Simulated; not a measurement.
Level of theory: DFT PBE, scalar-relativistic, plane waves, PAW. All cells share a 420 eV cutoff and Γ-centred k meshes spaced at most about 0.3 Å⁻¹ (about 0.25 or finer for metals, 2π included). Cells run with spin keep no moment; the others have no spin polarisation.

These are static total energies at zero pressure.

Two forms of ScSbTe3 were relaxed alike.

A. Space group Pm-3m (No. 221), cubic, a = 5.511 Å. Around Sc lie 6 Te at 2.76 Å; Sb has 12 Te at 3.90 Å (long contacts); around Te lie 2 Sc at 2.76 Å, 4 Sb at 3.90 Å and 8 Te at 3.90 Å.

B. Space group P4/mmm (No. 123), tetragonal, a = 4.009 Å, c = 10.157 Å. Sc is surrounded by 4 Te at 2.84 Å; Sb has 8 Te at 3.28 Å and 4 Sb at 4.01 Å; around Te on a site of symmetry 4/mmm lie 4 Sc at 2.84 Å and 2 Te at 3.42 Å; Te on a site of symmetry 4mm has 4 Sb at 3.28 Å and 2 Te at 3.31–3.42 Å.

Task: Which form is favoured at zero pressure, and by what margin per atom?

Result: They are level within the accuracy (5 meV/atom apart, with B the lower in these runs). A has the cubic perovskite type, space group Pm-3m (No. 221), 33.5 Å³/atom and no gap on its mesh; B has space group P4/mmm (No. 123), 32.7 Å³/atom and no gap. Counting Te atoms around Sb and Sc (those within 1.25 times the shortest such distance or 1.15 times the sum of covalent radii; the shortest distance is added where it is long for a bond), A has Sc 6, Sb 12 from 3.9 Å and B has Sc 4, Sb 8 from 3.3 Å. Both come from invented guesses. The lowest form computed isn't among them: it has space group R3m (No. 160), 39.6 Å³/atom and lies 0.44 eV/atom below the best shown.

The k mesh leaves some 4 meV/atom of noise in the energy of each metallic cell. Spin–orbit coupling, which can matter for Sb and Te, is left out. Cells relaxed within their symmetry can be saddle points. Some candidate types were left out of the draw beforehand, so a known form may be missing.
